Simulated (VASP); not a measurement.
# Sb in VASP: notebook

Runs on Sb. Level: PBE+D3(BJ). Tasks: single point.

Everything below comes from runs of VASP 6.6.1. Logs are shortened: lines on timing, memory, paths and dates and some standing lists are left out, and cuts for length are marked.

## Step 1: The sheet as given

The cell holds a sheet with vacuum, 2 atoms: a = 3.133 Å, b = 3.133 Å, c = 31.360 Å, α = 90.00°, β = 90.00°, γ = 90.00°.

The cell was built by a generator and needn't be a form met in nature.

## Step 2: Single point, PBE+D3(BJ)

The input, INCAR:

```
SYSTEM = Sb
  PREC = Accurate
  ENCUT = 520
  EDIFF = 1E-6
  ISMEAR = 0
  SIGMA = 0.1
  LREAL = .FALSE.
  LASPH = .TRUE.
  NELM = 100
  ALGO = Fast
  ISIF = 2
  LWAVE = .FALSE.
  LCHARG = .FALSE.
  LDIPOL = .TRUE.
  IDIPOL = 3
  DIPOL = 0.5 0.5 0.287
  GGA = PE
  IVDW = 12
  NBANDS = 12
```

The input, KPOINTS:

```
Automatic mesh
0
G
  18 18 1
  0 0 0
```

The input, POSCAR:

```
Sb
1.0
    3.1333442191      0.0000000000      0.0000000000
    0.0000000000      3.1333442191      0.0000000000
    0.0000000000      0.0000000000     31.3600000000
Sb
2
Direct
    0.0000000000      0.0000000000      0.2420117619
    0.0000000000      0.0000000000      0.3319678299
```

Potentials or basis: VASP PAW PBE potentials, release 64 (Sb).

Command:

```
> cat potpaw_PBE.64/Sb/POTCAR > POTCAR
> mpirun -np 1 vasp_std > vasp.out
```

OUTCAR:

```text
SYSTEM = Sb
   PREC = Accurate
   ENCUT = 520
   EDIFF = 1E-6
   ISMEAR = 0
   LREAL = .FALSE.
   LASPH = .TRUE.
   NELM = 100
   ISIF = 2
   GGA = PE
   IVDW = 12
 IVDW          = 12

 ion  position               nearest neighbor table
   1  0.000  0.000  0.242-   2 2.82
   2  0.000  0.000  0.332-   1 2.82

  LATTYP: Found a simple tetragonal cell.
 ALAT       =     3.1333442191
 C/A-ratio  =    10.0084758670

  Lattice vectors:

 A1 = (   3.1333442191,   0.0000000000,   0.0000000000)
 A2 = (   0.0000000000,   3.1333442191,   0.0000000000)
 A3 = (   0.0000000000,   0.0000000000,  31.3600000000)

Analysis of symmetry for initial positions (statically):
=====================================================================
 Subroutine PRICEL returns:
 Original cell was already a primitive cell.

 Routine SETGRP: Setting up the symmetry group for a
 simple tetragonal supercell.

 Subroutine GETGRP returns: Found 16 space group operations
 (whereof  8 operations were pure point group operations)
 out of a pool of 16 trial point group operations.

The static configuration has the point symmetry C_4v.
 The point group associated with its full space group is D_4h.

Analysis of symmetry for dynamics (positions and initial velocities):
=====================================================================
 Subroutine PRICEL returns:
 Original cell was already a primitive cell.

 Routine SETGRP: Setting up the symmetry group for a
 simple tetragonal supercell.

 Subroutine GETGRP returns: Found 16 space group operations
 (whereof  8 operations were pure point group operations)
 out of a pool of 16 trial point group operations.

The dynamic configuration has the point symmetry C_4v.
 The point group associated with its full space group is D_4h.

 Subroutine INISYM returns: Found 16 space group operations
 (whereof  8 operations are pure point group operations),
 and found     1 'primitive' translations

----------------------------------------------------------------------------------------

                                     Primitive cell

  volume of cell :     307.8877

  direct lattice vectors                    reciprocal lattice vectors
     3.133344219  0.000000000  0.000000000     0.319147827  0.000000000  0.000000000
     0.000000000  3.133344219  0.000000000     0.000000000  0.319147827  0.000000000
     0.000000000  0.000000000 31.360000000     0.000000000  0.000000000  0.031887755

  length of vectors
     3.133344219  3.133344219 31.360000000     0.319147827  0.319147827  0.031887755

  position of ions in fractional coordinates (direct lattice)
     0.000000000  0.000000000  0.242011762
     0.000000000  0.000000000  0.331967830

  ion indices of the primitive-cell ions
   primitive index   ion index
                 1           1
                 2           2

----------------------------------------------------------------------------------------

 KPOINTS: Automatic mesh

Automatic generation of k-mesh.
 Grid dimensions read from file:
 generate k-points for:   18   18    1

 Generating k-lattice:

  Cartesian coordinates                     Fractional coordinates (reciprocal lattice)
     0.017730435  0.000000000  0.000000000     0.055555556  0.000000000  0.000000000
     0.000000000  0.017730435  0.000000000     0.000000000  0.055555556  0.000000000
     0.000000000  0.000000000  0.031887755     0.000000000  0.000000000  1.000000000

  Length of vectors
     0.017730435  0.017730435  0.031887755

  Shift w.r.t. Gamma in fractional coordinates (k-lattice)
     0.000000000  0.000000000  0.000000000

 Subroutine IBZKPT returns following result:
 ===========================================

 Found     55 irreducible k-points:

 Following reciprocal coordinates:
            Coordinates               Weight
  0.000000  0.000000  0.000000      1.000000
  0.055556  0.000000  0.000000      4.000000
  0.111111  0.000000  0.000000      4.000000
  0.166667  0.000000  0.000000      4.000000
  0.222222  0.000000  0.000000      4.000000
  0.277778  0.000000  0.000000      4.000000
[... 16 lines left out ...]
  0.277778  0.111111  0.000000      8.000000
  0.333333  0.111111  0.000000      8.000000
 [... further k-points ...]
   k-points           NKPTS =     55   k-points in BZ     NKDIM =     55   number of bands    NBANDS=     12
   number of dos      NEDOS =    301   number of ions     NIONS =      2
   total plane-waves  NPLWV = 138240
   dimension x,y,z NGX =    24 NGY =   24 NGZ =  240
   dimension x,y,z NGXF=    48 NGYF=   48 NGZF=  480
   ions per type =               2
   NGX,Y,Z   is equivalent  to a cutoff of  12.73, 12.73, 12.72 a.u.
   NGXF,Y,Z  is equivalent  to a cutoff of  25.47, 25.47, 25.45 a.u.
 SYSTEM =  Sb
   PREC   = accura    normal or accurate (medium, high low for compatibility)
   ISTART =      0    job   : 0-new  1-cont  2-samecut
   ICHARG =      2    charge: 1-file 2-atom 10-const
   ISPIN  =      1    spin polarized calculation?
[... 33 lines left out ...]
   IVDW    =    12    specifies the selected vdW correction
   LEPSILON=     F    determine dielectric tensor
   LRPA    =     F    only Hartree local field effects (RPA)
 non-spin polarized calculation
 RMM-DIIS sequential band-by-band and
 Gauss-broadening in eV      SIGMA  =   0.10
  energy-cutoff  :      520.00
  volume of cell :      307.89
 maximum number of plane-waves:      8408
 NGX is ok and might be reduce to    24
   NGX = 11   NGY = 11   NGZ =117

 dipolmoment           0.000000      0.000000     -0.000001 electrons x Angstroem

 number of electron      10.0000000 magnetization

 dipolmoment           0.000000      0.000000      0.000014 electrons x Angstroem

 Free energy of the ion-electron system (eV)
  ---------------------------------------------------
  ext. energy  EPLUGINS =         0.00000000
  ---------------------------------------------------
  free energy    TOTEN  =        -7.96132057 eV

  energy without entropy =       -7.95944930  energy(sigma->0) =       -7.96038493

 E-fermi :  -1.6659     XC(G=0):  -2.2672

 val. band max:       -1.7604772573   @ k =   0.2778   0.2778   0.0000
 cond. band min:      -1.5598630851   @ k =   0.1667   0.0000   0.0000
 fundamental gap:      0.2006141722
 Fermi energy:        -1.6658571337

 k-point     1 :       0.0000    0.0000    0.0000
  band No.  band energies     occupation
      1     -13.8502      2.00000
      2     -11.8522      2.00000
      3      -5.7671      2.00000
      4      -1.5296      0.05394
      5       1.5606      0.00000
      6       1.5606      0.00000
      7       1.6201      0.00000
      8       2.0731      0.00000
      9       2.1359      0.00000
     10       2.5929      0.00000
     11       3.1863      0.00000
     12       3.1864      0.00000

 k-point     2 :       0.0556    0.0000    0.0000
  band No.  band energies     occupation
      1     -13.8072      2.00000
      2     -11.8082      2.00000
      3      -5.7256      2.00000
      4      -1.4850      0.01056
      5       0.9736      0.00000
      6       1.6029      0.00000
      7       1.6665      0.00000
      8       2.1184      0.00000
      9       2.1830      0.00000
     10       2.6039      0.00000
     11       2.6713      0.00000
     12       3.2301      0.00000

 k-point     3 :       0.1111    0.0000    0.0000
  band No.  band energies     occupation
      1     -13.6788      2.00000
      2     -11.6767      2.00000
      3      -5.6027      2.00000
      4      -1.3525      0.00001
      5      -0.2302      0.00000
      6       1.4594      0.00000
      7       1.7276      0.00000
      8       1.8031      0.00000
      9       2.2636      0.00000
     10       2.3243      0.00000
     11       2.7823      0.00000
     12       3.3589      0.00000
[... 286 lines left out ...]
 k-point    23 :       0.2778    0.1111    0.0000
  band No.  band energies     occupation
      1     -12.6546      2.00000
      2     -10.6157      2.00000
      3      -4.6992      2.00000
      4      -3.8683      2.00000
      5      -2.2546      2.00000
      6      -0.2825      0.00000
      7       0.7476      0.00000
      8       2.4817      0.00000
      9       2.8849      0.00000
     10       3.4261      0.00000
     11       3.4940      0.00000
     12       4.1482      0.00000

 k-point    24 :       0.3333    0.1111    0.0000
  band No.  band energies     occupation
      1     -12.2569      2.00000
      2     -10.1924      2.00000
      3      -5.0868      2.00000
      4      -4.2155      2.00000
      5      -3.3676      2.00000
      6       0.1353      0.00000
      7       1.1024      0.00000
      8       2.8456      0.00000
      9       3.0399      0.00000
     10       3.8159      0.00000
     11       3.9139      0.00000
     12       4.0594      0.00000

 [... further k-points ...]

------------------------ aborting loop because EDIFF is reached ----------------------------------------

 vacuum level on the upper side and lower side of the slab       (xc-potential included)        -0.007        -0.007

 Edisp (eV)   -0.62529

 E8    (eV) :    -0.3082

  FORCE on cell =-STRESS in cart. coord.  units (eV):
  Direction    XX          YY          ZZ          XY          YZ          ZX
  --------------------------------------------------------------------------------------
  -------------------------------------------------------------------------------------
  Total      -0.00855    -0.00855     0.10572     0.00000     0.00000     0.00000
  in kB      -0.04451    -0.04451     0.55016     0.00000     0.00000     0.00000
  external pressure =        0.15 kB  Pullay stress =        0.00 kB

 VOLUME and BASIS-vectors are now :
 -----------------------------------------------------------------------------
  energy-cutoff  :      520.00
  volume of cell :      307.89
      direct lattice vectors                 reciprocal lattice vectors
     3.133344219  0.000000000  0.000000000     0.319147827  0.000000000  0.000000000
     0.000000000  3.133344219  0.000000000     0.000000000  0.319147827  0.000000000
     0.000000000  0.000000000 31.360000000     0.000000000  0.000000000  0.031887755

 POSITION                                       TOTAL-FORCE (eV/Angst)
 -----------------------------------------------------------------------------------
      0.00000      0.00000      7.58949        -0.000000      0.000000     -0.038440
      0.00000      0.00000     10.41051         0.000000      0.000000      0.038440
 -----------------------------------------------------------------------------------
    total drift:                                0.000000      0.000000      0.000080

  FREE ENERGIE OF THE ION-ELECTRON SYSTEM (eV)
  ---------------------------------------------------
  free  energy   TOTEN  =        -8.5866120477 eV

  energy  without entropy=       -8.5847407717  energy(sigma->0) =       -8.58567641

 vacuum level on the upper side and lower side of the slab         2.113         2.113
```

It took 2.2 min on 1 thread of Intel Xeon 6975P-C (Granite Rapids), shared host; peak memory 0.48 GiB.

What came out:

```yaml
Free_energy: -8.5866 eV
Largest_force: 0.038 eV/Å
Band_gap_on_the_k_mesh: none (metal or under the smearing width)
Dispersion_energy_per_atom: -0.313 eV
```

Forces in eV/Å, atoms in the order of the input:
```
Sb   0.000  0.000 -0.038
Sb   0.000  0.000  0.038
```

The run has no spin-orbit coupling, so splittings on Sb are missing.

## Step 3: Single point, PBE+D3(BJ)

This run uses another cell than the first one, of 146.24 Å³/atom, 0.950 times its volume.

The input, INCAR:

```
ALGO = Fast ; DIPOL = 0.5 0.5 0.287
EDIFF = 1E-6 ; ENCUT = 520
GGA = PE ; IDIPOL = 3
ISIF = 2 ; ISMEAR = 0
IVDW = 12 ; LASPH = T
LCHARG = T ; LDIPOL = T
LELF = T ; LREAL = F
LVACPOTAV = T ; LVHAR = T
LWAVE = F ; NBANDS = 12
NELM = 60 ; PREC = Accurate
SIGMA = 0.1
```

The input, KPOINTS:

```
k-points
0
Gamma
  18 18 1
```

The input, POSCAR:

```
Sb
1.0
    3.0538928089      0.0000000000      0.0000000000
    0.0000000000      3.0538928089      0.0000000000
    0.0000000000      0.0000000000     31.3600000000
Sb
2
Direct
    0.0000000000      0.0000000000      0.2393510365
    0.0000000000      0.0000000000      0.3346285553
```

Potentials or basis: VASP PAW PBE potentials, release 64 (Sb).

Command:

```
> cat potpaw_PBE.64/Sb/POTCAR > POTCAR
> mpirun -np 1 vasp_std > vasp.out
```

Run time: 2.4 min. Hardware: 1 thread of Intel Xeon 6975P-C (Granite Rapids), shared host; peak memory 0.46 GiB.

The run converged. Its results:

```yaml
Free_energy: -8.5205 eV
Largest_force: 0.397 eV/Å
Band_gap_on_the_k_mesh: none (metal or under the smearing width)
Dispersion_energy_per_atom: -0.322 eV
Work_function_of_the_upper_face: 4.09 eV
Work_function_of_the_lower_face: 4.09 eV
```

Forces in eV/Å, atoms in the order of the input:
```
Sb   0.000  0.000  0.397
Sb   0.000  0.000 -0.397
```

Levels at points of the mesh, in eV from the Fermi level:
```
           k point  band 3  band 4  band 5  band 6  band 7  band 8
(0.00, 0.00, 0.00)   -4.24   -0.46    3.31    3.84    3.90    3.90
(0.50, 0.00, 0.00)   -5.41   -4.20   -1.95    2.11    3.25    5.75
(0.50, 0.50, 0.00)   -3.27   -3.27   -2.11   -2.11    0.27    2.52
```

Spin-orbit coupling is left out, which matters for the levels of Sb.

## Step 4: Single point, PBE+D3(BJ)

This run uses another cell than the first one, of 146.24 Å³/atom, 0.950 times its volume.

The input, INCAR:

```
PREC = Accurate ; ENCUT = 520
EDIFF = 1E-7 ; ISMEAR = 0
SIGMA = 0.1 ; LREAL = F
LASPH = T ; NELM = 60
ALGO = Fast ; ISIF = 2
LWAVE = F ; LCHARG = T
LDIPOL = T ; IDIPOL = 3
DIPOL = 0.5 0.5 0.287 ; GGA = PE
IVDW = 12 ; LELF = T
LVHAR = T ; LVACPOTAV = T
NBANDS = 12
```

The input, KPOINTS:

```
Automatic mesh
0
Gamma
  6 6 1
```

POSCAR is that of step 3.

Command:

```
> cat potpaw_PBE.64/Sb/POTCAR > POTCAR
> mpirun -np 1 vasp_std > vasp.out
```

Run time: 39 s. Hardware: 1 thread of Intel Xeon 6975P-C (Granite Rapids), shared host; peak memory 0.36 GiB.

Results (log left out):

```yaml
Free_energy: -8.5861 eV
Largest_force: 0.023 eV/Å
Band_gap_on_the_k_mesh: none (metal or under the smearing width)
Dispersion_energy_per_atom: -0.322 eV
Work_function_of_the_upper_face: 4.18 eV
Work_function_of_the_lower_face: 4.18 eV
```

Forces on the atoms (eV/Å):
```
Sb   0.000  0.000 -0.023
Sb   0.000  0.000  0.023
```

Levels at points of the mesh, in eV from the Fermi level:
```tsv
k point	band 3	band 4	band 5	band 6	band 7	band 8
(0.00, 0.00, 0.00)	-4.33	-0.52	3.36	3.77	3.77	3.90
(0.50, 0.00, 0.00)	-5.54	-4.31	-2.03	2.04	3.16	5.73
(0.50, 0.50, 0.00)	-3.39	-3.39	-2.22	-2.22	0.20	2.39
```

## Step 5: Single point, PBE+D3(BJ)

This run uses another cell than the first one, of 89.79 Å³/atom, 0.583 times its volume.

The input, INCAR:

```
SYSTEM = Sb
ALGO     = Fast           ! electronic algorithm
DIPOL    = 0.5 0.5 0.500
EDIFF    = 1E-6           ! SCF threshold, eV
ENCUT    = 520            ! plane-wave cutoff, eV
GGA      = PE             ! functional
IDIPOL   = 3            
ISIF     = 2              ! what is computed and relaxed
ISMEAR   = 0              ! smearing method
IVDW     = 12             ! dispersion correction
LASPH    = .True.         ! aspherical terms in the spheres
LCHARG   = .False.        ! write CHGCAR
LDIPOL   = .True.       
LREAL    = .False.        ! projectors in reciprocal space
LWAVE    = .False.        ! write WAVECAR
NBANDS   = 12             ! bands
NELM     = 100            ! most SCF steps
PREC     = Accurate       ! precision mode
SIGMA    = 0.1            ! smearing width, eV
```

The input, KPOINTS:

```
k-points
0
Gamma
  6 6 1
  0 0 0
```

The input, POSCAR:

```
Sb
1.0
    3.1585604600      0.0000000000      0.0000000000
    0.0000000000      3.1585604600      0.0000000000
    0.0000000000      0.0000000000     18.0000000000
Sb
2
Direct
    0.0000000000      0.0000000000      0.3950000000
    0.0000000000      0.0000000000      0.6050000000
```

Command:

```
> cat potpaw_PBE.64/Sb/POTCAR > POTCAR
> mpirun -np 1 vasp_std > vasp.out
```

It took 16 s on 1 thread of Intel Xeon 6975P-C (Granite Rapids), shared host; peak memory 0.26 GiB.

It converged, with:

- Free energy: -7.9608 eV
- Largest force: 0.757 eV/Å
- Band gap on the k mesh: none (metal or under the smearing width)
- Dispersion energy per atom: -0.264 eV

Forces on the atoms (eV/Å):
```
Sb   0.000  0.000  0.757
Sb   0.000  0.000 -0.757
```

Levels at points of the mesh, in eV from the Fermi level:
```
           k point  band 1  band 2  band 3  band 4  band 5  band 6  band 7  band 8  band 9  band 10
(0.00, 0.00, 0.00)  -10.60  -10.22   -2.84   -0.94    3.80    4.36    4.36    4.54    4.68     4.68
(0.50, 0.00, 0.00)   -8.31   -7.93   -3.99   -3.62   -0.70    1.15    3.97    5.77    6.21     6.51
(0.50, 0.50, 0.00)   -5.87   -5.45   -2.10   -2.10   -1.78   -1.78    1.30    3.10    3.68     4.28
```

Spin-orbit coupling is left out, which matters for the levels of Sb.

## Step 6: Single point, PBE+D3(BJ)

This run uses another cell than the first one, of 89.79 Å³/atom, 0.583 times its volume.

The input, INCAR:

```
PREC     = Accurate       # precision mode
ENCUT    = 520            # plane-wave cutoff, eV
EDIFF    = 1E-6           # SCF threshold, eV
ISMEAR   = 0              # smearing method
SIGMA    = 0.1            # smearing width, eV
LREAL    = False          # projectors in reciprocal space
LASPH    = True           # aspherical terms in the spheres
NELM     = 80             # most SCF steps
ALGO     = Normal         # electronic algorithm
ISIF     = 2              # what is computed and relaxed
LWAVE    = False          # write WAVECAR
LCHARG   = False          # write CHGCAR
LDIPOL   = True         
IDIPOL   = 3            
DIPOL    = 0.5 0.5 0.500
GGA      = PE             # functional
IVDW     = 12             # dispersion correction
NBANDS   = 12             # bands
```

The input, KPOINTS:

```
Automatic mesh
0
Gamma
  6 6 1
```

POSCAR is that of step 5.

Potentials or basis: VASP PAW PBE potentials, release 64 (Sb).

Command:

```
> cat potpaw_PBE.64/Sb/POTCAR > POTCAR
> mpirun -np 1 vasp_std > vasp.out
```

Wall time 15 s (1 thread of Intel Xeon 6975P-C (Granite Rapids), shared host); peak memory 0.26 GiB.

Results (log left out):

| Item | Value |
| --- | --- |
| Free energy | -7.9608 eV |
| Largest force | 0.757 eV/Å |
| Band gap on the k mesh | none (metal or under the smearing width) |
| Dispersion energy per atom | -0.264 eV |

Forces in eV/Å, atoms in the order of the input:
```
Sb   0.000  0.000  0.757
Sb   0.000  0.000 -0.757
```

Levels at points of the mesh, in eV from the Fermi level:
| k point | band 2 | band 3 | band 4 | band 5 | band 6 | band 7 | band 8 | band 9 |
| --- | --- | --- | --- | --- | --- | --- | --- | --- |
| (0.00, 0.00, 0.00) | -10.22 | -2.84 | -0.94 | 3.80 | 4.36 | 4.36 | 4.53 | 4.68 |
| (0.50, 0.00, 0.00) | -7.93 | -3.99 | -3.62 | -0.70 | 1.15 | 3.97 | 5.77 | 6.21 |
| (0.50, 0.50, 0.00) | -5.45 | -2.10 | -2.10 | -1.78 | -1.78 | 1.30 | 3.10 | 3.68 |

The run has no spin-orbit coupling, so splittings on Sb are missing.

## Step 7: Summary

| cell | k mesh | gap on the mesh (eV) | largest force (eV/Å) | work function (eV) |
| --- | --- | --- | --- | --- |
| P4/mmm, 153.94 Å³/atom | 18 × 18 × 1 | none | 0.04 | - |
| P4/mmm, 146.24 Å³/atom | 18 × 18 × 1 | none | 0.40 | 4.09 |
| P4/mmm, 146.24 Å³/atom | 6 × 6 × 1 | none | 0.02 | 4.18 |
| P4/mmm, 89.79 Å³/atom | 6 × 6 × 1 | none | 0.76 | - |

Alike in all rows: task single point; level PBE+D3(BJ); potentials or basis VASP PAW PBE potentials, release 64 (Sb); no spin polarisation; cutoff (eV) 520; smearing gaussian 0.1 eV.

Every run on the cell as given and a fine mesh finds a metal.

Total energies depend on the potentials used, so only differences within one code and one set of settings carry meaning.
